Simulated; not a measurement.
## Mo started on a Cd site in zincblende CdS, 64 atoms, charge 0

All numbers below come from an electronic-structure code, DFT, PBEsol, PAW, plane waves.

Command:

```sh
dft run in.yaml --threads 8 --pin off --max-ram 118750MiB --runs-dir r --events-out ev --progress --plain --backend cuda --devices 0, --max-vram 170GiB
```

The input less its lattice and atoms (starting moments on atoms near the defect: 2 μB in all):

```yaml
crystal:
  symmetry: { detect: false }
kpoints:
  mp_grid: { grid: [1, 1, 1], shift: [0.25, 0.25, 0.25] }
hamiltonian:
  xc: pbesol
magnetization:
  spin_polarized: true
scf:
  occupations: { method: fermi_dirac, width: 0.01 }
relax:
  f_tol: 0.03
  max_steps: 80
  escape_saddle: false
  adjacent_minimum: "off"
output:
  forces: true
  eigenvalues: true
  populations: true
```

Start:

```xyz
64
Lattice="11.6490 0.0000 0.0000 0.0000 11.6490 0.0000 0.0000 0.0000 11.6490" Properties=species:S:1:pos:R:3 pbc="T T T"
Cd    0.0396   11.6485    0.0014
Cd   11.6408   11.6468    5.8288
Cd   11.6468    5.8073   11.6439
Cd   11.6384    5.8183    5.8376
Cd    5.7958   11.6245   11.6198
Cd    5.8220    0.0224    5.8129
Cd    5.8219    5.7975    0.0094
Cd    2.9247    2.8988   11.6380
Cd    2.9412    2.9240    5.8433
Cd    2.9691    8.7482    0.0050
Cd    2.8515    8.7535    5.8304
Cd    8.7481    2.9099    0.0158
Cd    8.6998    2.8960    5.8387
Cd    8.7232    8.7356   11.6420
Cd    8.7647    8.7479    5.8218
Cd    2.9429   11.6192    2.9451
Cd    2.9153   11.6183    8.7473
Cd    2.9215    5.8135    2.9198
Cd    2.9028    5.8591    8.7530
Cd    8.7391   11.6436    2.9130
Cd    8.7339   11.6386    8.7564
Cd    8.7372    5.7981    2.9374
Cd    8.7462    5.8521    8.7675
Cd    0.0196    2.9181    2.9066
Cd    0.0270    2.8863    8.7029
Cd   11.6450    8.7264    2.9272
Cd    0.0296    8.7367    8.7492
Cd    5.8059    2.9044    2.9105
Cd    5.8403    2.9178    8.7531
Cd    5.8260    8.7323    2.8967
Cd    5.8119    8.7663    8.7330
Mo    5.8242    5.8110    5.8417
S     1.4351    1.4345    1.4094
S     1.4674    1.4790    7.2888
S     1.4695    7.2973    1.4574
S     1.4323    7.2611    7.2799
S     7.2643    1.4703    1.4607
S     7.2873    1.4474    7.2918
S     7.2874    7.2483    1.4433
S     7.2917    7.3045    7.3129
S     4.3568    4.3880    1.4444
S     4.3545    4.3655    7.3093
S     4.3634   10.1796    1.4592
S     4.3722   10.2004    7.2712
S    10.1705    4.3858    1.4577
S    10.1918    4.3685    7.2612
S    10.2217   10.1744    1.4790
S    10.2030   10.1752    7.3047
S     4.4212    1.4402    4.3562
S     4.3685    1.4869   10.1524
S     4.3849    7.2852    4.3665
S     4.3796    7.2954   10.1914
S    10.2127    1.4441    4.4114
S    10.1873    1.4299   10.1875
S    10.1699    7.2983    4.3449
S    10.2100    7.2782   10.2127
S     1.4397    4.3676    4.3813
S     1.4808    4.3973   10.1885
S     1.4704   10.2097    4.3490
S     1.4732   10.2178   10.2006
S     7.2803    4.3571    4.3213
S     7.2846    4.3713   10.1908
S     7.2578   10.1986    4.4018
S     7.2380   10.2165   10.1777
```

Steps:

```csv
step,energy less the first (eV),largest force component (eV/Å)
start,0.000,0.696
1,-0.481,0.177
2,-0.517,0.291
3,-0.536,0.084
4,-0.539,0.031
5,-0.539,0.024
```

A structure on the way, about -0.48 eV from the start:

```xyz
64
Lattice="11.6490 0.0000 0.0000 0.0000 11.6490 0.0000 0.0000 0.0000 11.6490" Properties=species:S:1:pos:R:3 pbc="T T T"
Cd    0.0328    0.0136    0.0123
Cd   11.6210    0.0213    5.8109
Cd    0.0024    5.8199    0.0027
Cd   11.6409    5.8063    5.8391
Cd    5.8324   11.6370   11.6406
Cd    5.8183    0.0128    5.8053
Cd    5.8300    5.8097    0.0119
Cd    2.9140    2.9029   11.6449
Cd    2.9308    2.9444    5.8465
Cd    2.9455    8.7237    0.0184
Cd    2.9169    8.7155    5.8150
Cd    8.7502    2.9117    0.0121
Cd    8.6917    2.9388    5.8232
Cd    8.7352    8.7353    0.0052
Cd    8.7437    8.7303    5.8263
Cd    2.9187   11.6306    2.9443
Cd    2.9169   11.6222    8.7403
Cd    2.9347    5.8225    2.9265
Cd    2.9116    5.8324    8.7484
Cd    8.7287    0.0018    2.9021
Cd    8.7461    0.0133    8.7440
Cd    8.7287    5.8187    2.9384
Cd    8.7316    5.8510    8.7462
Cd    0.0157    2.9202    2.9199
Cd    0.0116    2.8953    8.7042
Cd   11.6348    8.7278    2.9023
Cd    0.0158    8.7388    8.7328
Cd    5.8185    2.9186    2.9176
Cd    5.8269    2.9333    8.7371
Cd    5.8297    8.7054    2.9379
Cd    5.8333    8.7330    8.7187
Mo    5.8436    5.8235    5.8460
S     1.4689    1.4541    1.4716
S     1.4684    1.4477    7.2688
S     1.4642    7.2740    1.4657
S     1.4614    7.2699    7.2677
S     7.2736    1.4599    1.4509
S     7.2701    1.4649    7.2747
S     7.2787    7.2775    1.4595
S     7.2445    7.2391    7.2392
S     4.3611    4.3647    1.4547
S     4.4153    4.4405    7.2330
S     4.3828   10.1859    1.4746
S     4.3698   10.1818    7.2630
S    10.1940    4.3729    1.4688
S    10.1664    4.3724    7.2833
S    10.1893   10.2016    1.4481
S    10.1961   10.1917    7.2812
S     4.3590    1.4755    4.3694
S     4.3754    1.4607   10.1816
S     4.4551    7.1785    4.4451
S     4.3810    7.2773   10.1860
S    10.1668    1.4784    4.3653
S    10.2030    1.4610   10.1939
S    10.1925    7.2761    4.3727
S    10.2014    7.2896   10.1952
S     1.4662    4.3730    4.3703
S     1.4464    4.3650   10.1866
S     1.4524   10.1812    4.3785
S     1.4676   10.1823   10.2023
S     7.2013    4.4440    4.3956
S     7.2871    4.3699   10.1881
S     7.2783   10.1853    4.3731
S     7.2837   10.1910   10.1861
```

End:

```
Cd Mo S
1.0
    11.64898    0.00000    0.00000
     0.00000   11.64898    0.00000
     0.00000    0.00000   11.64898
Cd Mo S
31 1 32
Direct
  0.00024 0.00043 0.00007
  0.00066 0.99972 0.50017
  0.00047 0.50216 0.00076
  0.00005 0.50036 0.50016
  0.50053 0.99979 0.00090
  0.50036 0.00021 0.50020
  0.50033 0.50034 0.00001
  0.25005 0.24838 0.99994
  0.25055 0.25258 0.50201
  0.25102 0.75218 0.00178
  0.25378 0.74461 0.50000
  0.74984 0.24924 0.99977
  0.74826 0.25434 0.49753
  0.75033 0.75282 0.99876
  0.74908 0.74664 0.50170
  0.25252 0.00136 0.25276
  0.25128 0.99823 0.74869
  0.24942 0.49748 0.24913
  0.24473 0.50320 0.75632
  0.74911 0.99855 0.25146
  0.74835 0.00240 0.74788
  0.75551 0.50348 0.24479
  0.75088 0.50050 0.75114
  0.00032 0.24862 0.25053
  0.99928 0.24918 0.74922
  0.00169 0.75207 0.25109
  0.99960 0.75247 0.74950
  0.50158 0.25289 0.25036
  0.49812 0.25308 0.74964
  0.50091 0.74548 0.25247
  0.50155 0.74686 0.74937
  0.49964 0.49186 0.50162
  0.12599 0.12340 0.12620
  0.12609 0.12483 0.62504
  0.12636 0.62595 0.12637
  0.12405 0.62532 0.62519
  0.62515 0.12518 0.12642
  0.62313 0.12908 0.62297
  0.62574 0.62575 0.12302
  0.61797 0.61455 0.61824
  0.37520 0.37434 0.12373
  0.37335 0.38578 0.62532
  0.37696 0.87395 0.12865
  0.37668 0.87225 0.62372
  0.87682 0.37328 0.12338
  0.87433 0.37535 0.62438
  0.87531 0.87538 0.12565
  0.87286 0.87513 0.62407
  0.37675 0.12852 0.37673
  0.37561 0.12458 0.87348
  0.38409 0.60952 0.38222
  0.37481 0.62584 0.87628
  0.87311 0.12542 0.37596
  0.87432 0.12417 0.87433
  0.87611 0.62574 0.37479
  0.87491 0.62633 0.87436
  0.12442 0.37450 0.37543
  0.12261 0.37310 0.87679
  0.12888 0.87345 0.37719
  0.12563 0.87521 0.87516
  0.62305 0.38795 0.37385
  0.62473 0.37510 0.87476
  0.62406 0.87241 0.37654
  0.62427 0.87544 0.87258
```

The run converged.

Time: 10 s of wall time on one NVIDIA GB200 with 8 processor threads, on a host shared with other runs; peak host memory 2.2 GiB.

(1) How much energy did the relaxation gain, and which atom moved most?

The moment started at 2 μB and ended at 4.0 μB; no other spin state is shown. The one k point has no symmetry partners, which can distort the end along one axis.

## Answers

(1) 0.54 eV in 5 steps, from a start with small random displacements; atom 51 (S) moved 0.22 Å, the median atom 0.04 Å (drift of the whole cell removed).
